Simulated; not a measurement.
All numbers below come from an electronic-structure code, DFT PBE, scalar-relativistic, plane waves, PAW. Settings: cutoff 420 eV, Γ-centred meshes spaced at most about 0.3 Å⁻¹, and about 0.25 Å⁻¹ or finer for metals (2π included), Gaussian smearing. No spin polarisation.

Temperature and zero-point effects are left out.

Two forms of HfH₂F₂ were relaxed alike.

1. Space group Cmmm (No. 65), orthorhombic, a = 4.507 Å, b = 6.105 Å, c = 3.640 Å. Hf has 2 H at 1.98 Å, 4 F at 2.12 Å and 4 H at 2.49 Å; H has 1 Hf at 1.98 Å, 1 H at 2.14 Å, 4 F at 2.41 Å, 2 H at 2.43 Å and 2 Hf at 2.49 Å; around F lie 2 Hf at 2.12 Å, 1 F at 2.19 Å, 1 F at 2.32 Å and 4 H at 2.41 Å.

2. Space group P-3m1 (No. 164), trigonal, a = 3.238 Å, c = 6.193 Å. Hf is surrounded by 6 H at 1.95 Å and 6 F at 2.44 Å; H has 3 Hf at 1.95 Å, 4 F at 2.13 Å and 3 H at 2.17 Å; F is surrounded by 4 H at 2.13 Å and 3 Hf at 2.44 Å.

**Question.** Which would you expect to be lower, and how large is the difference?

**Answer.** Cell 1 is lower, by 118 meV/atom. Cell 1 has space group Cmmm (No. 65), 10.0 Å³/atom and no gap on its mesh; cell 2 has space group P-3m1 (No. 164), 11.2 Å³/atom and a gap of 1.86 eV. Counting F or H atoms around Hf (for each partner element, those within 1.25 times its shortest distance or 1.15 times the sum of covalent radii, where it is the nearest in units of that sum or under 1.3), cell 1 has Hf 6 and cell 2 has Hf 12. Both come from invented guesses.

Weakly bound directions are ill-defined at this level, which has no dispersion term (P-3m1), and this can change margins and order among such cells. These runs have no spin–orbit coupling, which can matter for Hf. Kohn–Sham gaps at this level usually fall short of measured ones. With hydrogen, zero-point motion can shift such differences by 10 meV/atom or more. Cells relaxed within their symmetry can be saddle points.
